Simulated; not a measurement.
Computed with an electronic-structure code, DFT PBE, scalar-relativistic, plane waves, PAW. Settings: cutoff 420 eV, Γ-centred meshes spaced at most about 0.3 Å⁻¹, and about 0.25 Å⁻¹ or finer for metals (2π included), Gaussian smearing. Spin is collinear.

All energies are static (0 K, no zero-point motion).

Two forms of Yb2ReS4 were relaxed alike.

A. (parallel moments up to 0.7 μB, with smaller opposite ones on Yb)

Space group I4/mmm (No. 139). a = 6.547 Å, b = 6.547 Å, c = 7.219 Å, α = 90.00°, β = 90.00°, γ = 90.00°
```csv
atom,site,symmetry,x,y,z
Yb,4d,-4m2,0.0000,0.5000,0.2500
Re,2a,4/mmm,0.0000,0.0000,0.0000
S,8h,m.2m,0.2490,0.2490,0.0000
```

B. (parallel moments up to 1.3 μB)

Space group Cmmm (No. 65). a = 7.939 Å, b = 10.671 Å, c = 3.741 Å, α = 90.00°, β = 90.00°, γ = 90.00°
```tsv
atom	site	symmetry	x	y	z
Yb	4f	..2/m	0.2500	0.7500	0.5000
Re	2a	mmm	0.0000	0.0000	0.0000
S	4h	2mm	0.7944	0.0000	0.5000
S	4i	m2m	0.5000	0.7347	0.0000
```

Problem. Which is lower in energy, and by how much?

Solution. B is lower, by 0.31 eV/atom. A has space group I4/mmm (No. 139), 22.1 Å³/atom and no gap on its mesh; B has space group Cmmm (No. 65), 22.6 Å³/atom and no gap. Counting S atoms around Re and Yb (those within 1.25 times the shortest such distance or 1.15 times the sum of covalent radii), A has Yb 8, Re 4 and B has Yb 6, Re 6. Both come from invented guesses.

Spin–orbit coupling, which can matter for Re, is left out. The 4f shell of Yb is treated without a Hubbard U. Another magnetic order may lie lower. Cells relaxed within their symmetry can be saddle points.
